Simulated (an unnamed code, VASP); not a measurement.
# TaAu (Au-Ta stack, (100) layers): VASP beside the unnamed code, part 2 of 2

Wanted: the spread between two codes on one cell, functional and k mesh. The cell is taken from a series of runs on this material, whose earlier steps may have relaxed, scaled, displaced or heated it; both programs get it as it stands.

VASP 6.6.1 and the unnamed code.

So far: The starting structure; the unnamed code: zone-centre phonons, PBEsol.

## 3. VASP: zone-centre phonons, PBEsol

Level of this step: PBEsol; plane waves and PAW (Au, Ta_pv) (VASP).

The same cell, functional, mesh and smearing now go to VASP, with its own data sets.

Lines of VASP's logs that name or quote its potential files are left out.

File INCAR:

```
SYSTEM = TaAu
PREC = Accurate
ENCUT = 500
EDIFF = 1E-08
NELM = 120
ISMEAR = 1
SIGMA = 0.2
LREAL = .FALSE.
ALGO = Normal
GGA = PS
NBANDS = 17
LASPH = .TRUE.
LORBIT = 11
LWAVE = .FALSE.
LCHARG = .FALSE.
ISIF = 2
IBRION = 8
GGA_COMPAT = .FALSE.
NELMDL = -8
KPAR = 2
```

File POSCAR:

```
TaAu
1.0
    2.7327595062      0.0000000000      0.0000000000
    0.0000000000      2.7327595062      0.0000000000
    0.0000000000      0.0000000000     27.9703389390
Au Ta
1 1
Direct
    0.0000000000      0.0000000000      0.1967741932
    0.5000000000      0.5000000000      0.2710488829
```

File KPOINTS:

```
Automatic mesh
0
Gamma
6 6 1
0 0 0
```

The projector-augmented-wave data sets are Au and Ta_pv (PBE family, release 64).

Run with:

```sh
$ mpirun -np 2 vasp_std
```

Numbers of over 12 decimals in the logs are rounded to 6 here.

The program printed:

```text
[banner, memory and clock lines left out]
running    2 mpi-ranks, on    1 nodes
 distrk:  each k-point on    1 cores,    2 groups
 distr:  one band on    1 cores,    1 groups

 POSCAR found type information on POSCAR AuTa
 POSCAR found :  2 types and       2 ions
|                                                                             |
|               ----> ADVICE to this user running VASP <----                  |
|                                                                             |
|     You enforced a specific xc type in the INCAR file but a different       |
|     [... a line on the potential file left out ...]
|     I HOPE YOU KNOW WHAT YOU ARE DOING!                                     |
|                                                                             |

 LDA part: xc-table for (Slater+PW92), standard interpolation
 POSCAR, INCAR and KPOINTS ok, starting setup
 FFT: planning ... GRIDC
 FFT: planning ... GRID_SOFT
 FFT: planning ... GRID
 WAVECAR not read
 entering main loop
       N       E                     dE             d eps       ncg     rms          rms(c)
DAV:   1     0.109755447392E+03    0.10976E+03   -0.99915E+03   420   0.945E+02
DAV:   2    -0.109398215887E+02   -0.12070E+03   -0.11761E+03   470   0.201E+02
DAV:   3    -0.158987409629E+02   -0.49589E+01   -0.48867E+01   457   0.409E+01
DAV:   4    -0.159561045716E+02   -0.57364E-01   -0.57294E-01   483   0.497E+00
DAV:   5    -0.159571327748E+02   -0.10282E-02   -0.10279E-02   462   0.577E-01
DAV:   6    -0.159571806006E+02   -0.47826E-04   -0.47824E-04   486   0.103E-01
DAV:   7    -0.159571816409E+02   -0.10403E-05   -0.10403E-05   478   0.132E-02
DAV:   8    -0.159571817006E+02   -0.59731E-07   -0.59823E-07   479   0.274E-03    0.154E+01
DAV:   9    -0.157093924757E+02    0.24779E+00   -0.26749E+01   417   0.270E+01    0.123E+01
DAV:  10    -0.146903903126E+02    0.10190E+01   -0.20320E+01   411   0.170E+01    0.501E+00
DAV:  11    -0.143298808003E+02    0.36051E+00   -0.29021E+00   427   0.849E+00    0.151E+00
DAV:  12    -0.143174448013E+02    0.12436E-01   -0.83873E-02   426   0.202E+00    0.483E-01
DAV:  13    -0.143145364761E+02    0.29083E-02   -0.31131E-02   438   0.868E-01    0.243E-01
DAV:  14    -0.143141270623E+02    0.40941E-03   -0.12764E-02   416   0.495E-01    0.103E-01
[...]
DAV:  23    -0.143139643678E+02   -0.72706E-05   -0.43326E-07   361   0.142E-03    0.306E-04
DAV:  24    -0.143139702562E+02   -0.58883E-05   -0.19769E-07   337   0.103E-03    0.306E-04
DAV:  25    -0.143139734652E+02   -0.32091E-05   -0.11185E-07   313   0.710E-04    0.822E-05
DAV:  26    -0.143139742311E+02   -0.76584E-06   -0.15380E-08   347   0.289E-04    0.659E-05
DAV:  27    -0.143139746179E+02   -0.38688E-06   -0.10493E-08   303   0.207E-04    0.230E-05
DAV:  28    -0.143139746924E+02   -0.74492E-07   -0.15462E-09   330   0.815E-05    0.893E-06
DAV:  29    -0.143139747137E+02   -0.21250E-07   -0.32565E-10   296   0.459E-05    0.460E-06
DAV:  30    -0.143139747183E+02   -0.45748E-08   -0.13614E-11   282   0.232E-05
   1 F= -.14313975E+02 E0= -.14309490E+02  d E =-.134536E-01
 Linear response reoptimize wavefunctions to high precision
DAV:   1    -0.143139747209E+02   -0.26171E-08   -0.81394E-12   299   0.207E-05
DAV:   2    -0.143139747209E+02    0.12733E-10    0.29010E-11   275   0.518E-06
 Linear response DOF=           4
 Linear response progress:
  Degree of freedom:   1/  4
       N       E                     dE             d eps       ncg     rms          rms(c)
RMM:   1    -0.270398879674E+00   -0.27040E+00   -0.23066E-01  1021   0.311E+00
RMM:   2    -0.269748891809E+00    0.64999E-03   -0.13294E-02   791   0.619E-01    0.110E-01
RMM:   3    -0.269170414264E+00    0.57848E-03   -0.47225E-04   819   0.123E-01    0.594E-02
RMM:   4    -0.268845537062E+00    0.32488E-03   -0.69644E-04   876   0.126E-01    0.168E-02
RMM:   5    -0.268831270131E+00    0.14267E-04   -0.15165E-05   834   0.241E-02    0.970E-03
RMM:   6    -0.268753998556E+00    0.77272E-04   -0.37468E-06   890   0.108E-02    0.465E-03
RMM:   7    -0.268740116474E+00    0.13882E-04   -0.63527E-07   887   0.431E-03    0.743E-04
RMM:   8    -0.268731038651E+00    0.90778E-05   -0.39810E-08   962   0.117E-03    0.343E-04
RMM:   9    -0.268727733434E+00    0.33052E-05   -0.67735E-09   924   0.449E-04    0.858E-05
RMM:  10    -0.268727468342E+00    0.26509E-06   -0.15395E-09   942   0.123E-04    0.430E-05
RMM:  11    -0.268727581864E+00   -0.11352E-06   -0.27455E-09   966   0.517E-05    0.138E-05
RMM:  12    -0.268727649284E+00   -0.67420E-07   -0.98617E-10   958   0.204E-05    0.424E-06
RMM:  13    -0.268727700848E+00   -0.51564E-07   -0.25741E-09   921   0.959E-06    0.206E-06
RMM:  14    -0.268727701248E+00   -0.39997E-09   -0.11074E-09   825   0.642E-06    0.795E-07
 first order change of Fermi-energy  -0.22089E-02
 force on displaced ion       1 direction 1 :  -2.462   0.000  -0.000
 Linear response progress:
  Degree of freedom:   2/  4
       N       E                     dE             d eps       ncg     rms          rms(c)
RMM:   1    -0.351976770907E+00   -0.35198E+00   -0.24304E-01   655   0.328E+00
RMM:   2    -0.350903707145E+00    0.10731E-02   -0.21544E-02   521   0.758E-01    0.203E-01
RMM:   3    -0.350927027087E+00   -0.23320E-04   -0.11732E-03   514   0.200E-01    0.176E-01
RMM:   4    -0.350967456765E+00   -0.40430E-04   -0.35385E-04   539   0.101E-01    0.931E-02
RMM:   5    -0.351181271476E+00   -0.21381E-03   -0.29168E-04   548   0.882E-02    0.484E-02
RMM:   6    -0.351130459906E+00    0.50812E-04   -0.57367E-05   531   0.437E-02    0.726E-03
RMM:   7    -0.351069219706E+00    0.61240E-04   -0.34845E-06   572   0.110E-02    0.316E-03
RMM:   8    -0.351027170706E+00    0.42049E-04   -0.46894E-07   534   0.408E-03    0.123E-03
RMM:   9    -0.351017510890E+00    0.96598E-05   -0.59387E-08   550   0.151E-03    0.257E-04
RMM:  10    -0.351014051102E+00    0.34598E-05   -0.50943E-09   580   0.372E-04    0.840E-05
RMM:  11    -0.351012276629E+00    0.17745E-05   -0.40747E-09   549   0.211E-04    0.603E-05
RMM:  12    -0.351013220340E+00   -0.94371E-06   -0.13408E-09   556   0.119E-04    0.312E-05
RMM:  13    -0.351012659815E+00    0.56053E-06   -0.57106E-09   611   0.122E-04    0.206E-05
RMM:  14    -0.351012753015E+00   -0.93200E-07    0.19607E-10   609   0.464E-05    0.917E-06
RMM:  15    -0.351012817777E+00   -0.64762E-07    0.20877E-10   607   0.339E-05    0.470E-06
RMM:  16    -0.351012823463E+00   -0.56856E-08    0.39276E-11   604   0.249E-05    0.274E-06
 first order change of Fermi-energy   0.16137E+00
 force on displaced ion       1 direction 3 :   0.000  -0.000  -6.084
 Linear response progress:
  Degree of freedom:   3/  4
       N       E                     dE             d eps       ncg     rms          rms(c)
RMM:   1    -0.117101790274E+00   -0.11710E+00    0.14334E+01   589   0.249E+01
RMM:   2    -0.146678835481E+00   -0.29577E-01   -0.30360E-02   824   0.132E+00    0.145E-01
RMM:   3    -0.145511383627E+00    0.11675E-02   -0.25289E-03   932   0.302E-01    0.748E-02
RMM:   4    -0.144672488003E+00    0.83890E-03   -0.44466E-04   960   0.128E-01    0.311E-02
RMM:   5    -0.144473199542E+00    0.19929E-03   -0.27880E-05  1005   0.330E-02    0.746E-03
RMM:   6    -0.144414247925E+00    0.58952E-04   -0.60769E-06  1012   0.144E-02    0.421E-03
RMM:   7    -0.144414269026E+00   -0.21100E-07   -0.12698E-06   965   0.553E-03    0.119E-03
RMM:   8    -0.144417688431E+00   -0.34194E-05   -0.56044E-07  1035   0.197E-03    0.242E-04
RMM:   9    -0.144418001512E+00   -0.31308E-06   -0.19860E-07  1044   0.712E-04    0.100E-04
RMM:  10    -0.144418398238E+00   -0.39673E-06   -0.10523E-08  1080   0.358E-04    0.494E-05
RMM:  11    -0.144418564151E+00   -0.16591E-06   -0.50466E-08  1023   0.182E-04    0.125E-05
RMM:  12    -0.144418593551E+00   -0.29400E-07   -0.35446E-08  1045   0.996E-05    0.600E-06
RMM:  13    -0.144418652584E+00   -0.59033E-07    0.67176E-09   987   0.667E-05    0.214E-06
RMM:  14    -0.144418661663E+00   -0.90782E-08   -0.12504E-08  1000   0.444E-05    0.161E-06
 first order change of Fermi-energy   0.65098E-04
 force on displaced ion       2 direction 1 :  -2.492   0.000  -0.001
 Linear response progress:
  Degree of freedom:   4/  4
       N       E                     dE             d eps       ncg     rms          rms(c)
RMM:   1    -0.251687826651E+00   -0.25169E+00    0.12047E+01   364   0.238E+01
RMM:   2    -0.282846711008E+00   -0.31159E-01   -0.43354E-02   515   0.146E+00    0.220E-01
RMM:   3    -0.283192880920E+00   -0.34617E-03   -0.20670E-03   569   0.255E-01    0.126E-01
RMM:   4    -0.282936397108E+00    0.25648E-03   -0.16681E-04   601   0.828E-02    0.255E-02
RMM:   5    -0.282839264828E+00    0.97132E-04   -0.25837E-05   575   0.258E-02    0.723E-03
RMM:   6    -0.282803372226E+00    0.35893E-04   -0.48631E-06   599   0.106E-02    0.580E-03
RMM:   7    -0.282809772859E+00   -0.64006E-05   -0.85162E-07   580   0.480E-03    0.223E-03
RMM:   8    -0.282803054576E+00    0.67183E-05   -0.23073E-07   600   0.201E-03    0.710E-04
RMM:   9    -0.282805301799E+00   -0.22472E-05    0.14662E-07   575   0.930E-04    0.255E-04
RMM:  10    -0.282804433747E+00    0.86805E-06   -0.16728E-07   567   0.462E-04    0.108E-04
RMM:  11    -0.282804249909E+00    0.18384E-06   -0.81293E-08   599   0.231E-04    0.514E-05
RMM:  12    -0.282804370820E+00   -0.12091E-06   -0.67446E-08   611   0.218E-04    0.350E-05
RMM:  13    -0.282804434715E+00   -0.63895E-07   -0.11894E-08   611   0.930E-05    0.217E-05
RMM:  14    -0.282804508911E+00   -0.74196E-07   -0.16518E-09   642   0.105E-04    0.106E-05
RMM:  15    -0.282804493995E+00    0.14916E-07   -0.68965E-09   620   0.479E-05    0.483E-06
RMM:  16    -0.282804502138E+00   -0.81425E-08    0.34080E-09   628   0.334E-05    0.366E-06
 first order change of Fermi-energy  -0.16139E+00
 force on displaced ion       2 direction 3 :   0.000   0.000  -6.075
 Linear response finished
```

OUTCAR, selected parts (step 3):

```text
ion  position               nearest neighbor table
   1  0.000  0.000  0.197-   2 2.84   2 2.84   2 2.84   2 2.84
   2  0.500  0.500  0.271-   1 2.84   1 2.84   1 2.84   1 2.84

  LATTYP: Found a simple tetragonal cell.
 ALAT       =     2.7327595062
 C/A-ratio  =    10.2351995759

 Subroutine GETGRP returns: Found  8 space group operations
 (whereof  8 operations were pure point group operations)

The static configuration has the point symmetry C_4v.

 Found     10 irreducible k-points:

   k-points           NKPTS =     10   k-points in BZ     NKDIM =     10   number of bands    NBANDS=     17

   dimension x,y,z NGX =    20 NGY =   20 NGZ =  210
   dimension x,y,z NGXF=    40 NGYF=   40 NGZF=  420

   ENCUT  =  500.0 eV  36.75 Ry    6.06 a.u.   4.98  4.98 51.00*2*pi/ulx,y,z

   NELECT =      22.0000    total number of electrons

 k-points in reciprocal lattice and weights: Automatic mesh
   0.00000000  0.00000000  0.00000000       0.028
   0.16666667  0.00000000  0.00000000       0.111
   0.33333333  0.00000000  0.00000000       0.111
   0.50000000  0.00000000  0.00000000       0.056
   0.16666667  0.16666667  0.00000000       0.111
   0.33333333  0.16666667  0.00000000       0.222
   0.50000000  0.16666667  0.00000000       0.111
   0.33333333  0.33333333  0.00000000       0.111
   0.50000000  0.33333333  0.00000000       0.111
   0.50000000  0.50000000  0.00000000       0.028

 average (electrostatic) potential at core
       1 -76.5889       2 -45.0364

  Total        0.1115267      0.1115267      0.3077991      0.0000000     -0.0000000      0.0000000
  in kB        0.8554385      0.8554385      2.3608986      0.0000000     -0.0000000      0.0000000
  external PRESSURE =       1.3572586 kB  Pullay stress =       0.0000000 kB

  energy-cutoff  :      500.00
  volume of cell :      208.88
      direct lattice vectors                 reciprocal lattice vectors
     2.732759506  0.000000000  0.000000000     0.365930481  0.000000000  0.000000000
     0.000000000  2.732759506  0.000000000     0.000000000  0.365930481  0.000000000
     0.000000000  0.000000000 27.970338939     0.000000000  0.000000000  0.035752159

 POSITION                                       TOTAL-FORCE (eV/Angst)
 -----------------------------------------------------------------------------------
      0.00000      0.00000      5.50384         0.000000     -0.000000     -0.158042
      1.36638      1.36638      7.58133         0.000000      0.000000      0.158042
 -----------------------------------------------------------------------------------
    total drift:                                0.000000      0.000000     -0.000085

 Eigenvectors and eigenvalues of the dynamical matrix
 ----------------------------------------------------

   1 f  =    3.969166 THz    24.939006 2PiTHz  132.397130 cm-1    16.415145 meV
             X         Y         Z           dx          dy          dz
      0.000000  0.000000  5.503841     0.000000    0.000000   -0.692250
      1.366380  1.366380  7.581329     0.000000    0.000000    0.721657

   2 f  =    2.533892 THz    15.920911 2PiTHz   84.521528 cm-1    10.479329 meV
             X         Y         Z           dx          dy          dz
      0.000000  0.000000  5.503841    -0.323062   -0.609428    0.000000
      1.366380  1.366380  7.581329     0.339115    0.639711    0.000000

   3 f  =    2.533892 THz    15.920911 2PiTHz   84.521528 cm-1    10.479329 meV
             X         Y         Z           dx          dy          dz
      0.000000  0.000000  5.503841    -0.609428    0.323062    0.000000
      1.366380  1.366380  7.581329     0.639711   -0.339115    0.000000

   4 f/i=    0.001602 THz     0.010068 2PiTHz    0.053449 cm-1     0.006627 meV
             X         Y         Z           dx          dy          dz
      0.000000  0.000000  5.503841     0.000000    0.000000    0.721657
      1.366380  1.366380  7.581329     0.000000    0.000000    0.692250

   5 f/i=    0.007701 THz     0.048386 2PiTHz    0.256876 cm-1     0.031849 meV
             X         Y         Z           dx          dy          dz
      0.000000  0.000000  5.503841     0.721990   -0.054398    0.000000
      1.366380  1.366380  7.581329     0.687812   -0.051823    0.000000

   6 f/i=    0.007701 THz     0.048386 2PiTHz    0.256876 cm-1     0.031849 meV
             X         Y         Z           dx          dy          dz
      0.000000  0.000000  5.503841    -0.054398   -0.721990    0.000000
      1.366380  1.366380  7.581329    -0.051823   -0.687812    0.000000

 ELASTIC MODULI CONTR FROM IONIC RELAXATION (kBar)
 Direction    XX          YY          ZZ          XY          YZ          ZX
 --------------------------------------------------------------------------------
 XX        -169.8454   -169.8454   -182.4769      0.0000      0.0000     -0.0000
 YY        -169.8454   -169.8454   -182.4769      0.0000      0.0000     -0.0000
 ZZ        -182.4769   -182.4769   -196.0479      0.0000      0.0000     -0.0000
 XY           0.0000      0.0000      0.0000      0.0000      0.0000      0.0000
 YZ           0.0000      0.0000      0.0000      0.0000    -73.6843      0.0000
 ZX          -0.0000     -0.0000     -0.0000      0.0000      0.0000    -51.1774
 --------------------------------------------------------------------------------
```

## 4. Differences

Known differences besides the potentials themselves: the unnamed code cuts the interaction across the vacuum, VASP repeats the sheet without a dipole correction; VASP's run holds the zone centre alone; the data sets hold 32 valence electrons in the unnamed code (on its PAW soft_1 files) and 22 in VASP; the cutoff is 420 eV in the unnamed code and 500 eV in VASP; the unnamed code makes its cores anew for this functional, VASP keeps those of its PBE data sets. Total energies have different zeros and are not compared.

Compared:

```csv
quantity,unnamed code,VASP,difference
optical mode 1 to 2 (cm⁻¹),84.3,84.5,-0.31 %
optical mode 3 (cm⁻¹),132.1,132.4,-0.22 %
```

Modes are paired by rising frequency, not by their patterns, so a pair may set unlike modes beside each other; they are those without the splitting of longitudinal modes. Where the cell holds vacuum, a pressure given here is an average over it and none of the material.

## 5. What came out

```
r.m.s. difference of the optical zone-centre modes, each program's sorted by frequency (zone-centre phonons, PBEsol) : 0.27 cm⁻¹
```

The r.m.s. difference of the optical zone-centre modes, each program's sorted by frequency is 0.27 cm⁻¹ (zone-centre phonons, PBEsol). The data sets hold unlike numbers of valence electrons (32 in the unnamed code and 22 in VASP), so part of the differences may come from the potentials. How closely two codes agree says nothing of how well the functional describes the real material.

[Lines on the potential files, build, host, timing and source positions are cut from VASP's logs without a mark.]

[Logs are printed without paths, hosts, clocks, repeated set-up lines and the standing remarks that a program may print on its own settings, such as how far it seeks lower states.]

[Hosts, paths, dates, database ids (printed as entryN), source tags and the programs' standing remarks are cut or masked in the printed files.]

[VASP runs that did not converge can be left out without a line of their own.]
